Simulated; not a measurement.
Li₃As built on the BiF3 prototype, relaxed with r2SCAN: the symmetry is Fm-3m (No. 225, cubic); a = 6.108 Å in the conventional setting, 14.24 Å³ an atom. Li has 4 Li at 2.64 Å and 4 As at 2.64 Å; Li has 8 Li at 2.64 Å and 6 As at 3.05 Å; As has 14 Li at 2.64–3.05 Å. One-shot G0W0@PBE on a 4×4×4 mesh (contour deformation, no spin-orbit coupling), from a PBE gap of 1.167 eV over the mesh points (the G0W0 gap is indirect on the mesh); the number N of bands summed and the screening cutoff rise together. All values are calculated for a non-magnetic cell, which may be hypothetical.

```
  N  cutoff (eV)  1000/N  G0W0 gap (eV)
104           80   9.615          1.809
226          140   4.425          1.937
```

Task: Lay a straight line in 1000/N through these rows.

Result: The slope is -0.0247 eV per unit of 1000/N and the intercept 2.046 eV.

Task: Predict the gap at N = 405 (210 eV).

Result: 2.046 + (-0.0247) × 2.469 = 1.985 eV; the run gives 1.992 eV, +0.007 eV from the line.

Task: With that run's result added, what limit do the last two rows suggest?

Result: Their slope is (1.992 − 1.937)/(2.469 − 4.425) = -0.0281, which meets 1/N = 0 at 2.06 eV, against 2.046 eV from the first line. The slope steepens, so 1/N isn't yet asymptotic and the true limit probably lies higher still; the k mesh isn't extrapolated.

Spin-orbit coupling is left out.

Time and hardware: 3 timed runs behind this (inputs of 4 atoms) took 6.8 s to 1.9 min of wall time each, on 2 threads of Arm Neoverse V2. Launch command: `dft run input.yaml --threads 2 --pin off --max-ram 3686MiB --backend cpu --events-out ev --progress --plain --runs-dir out`. The hosts were shared, and the program was a development build.
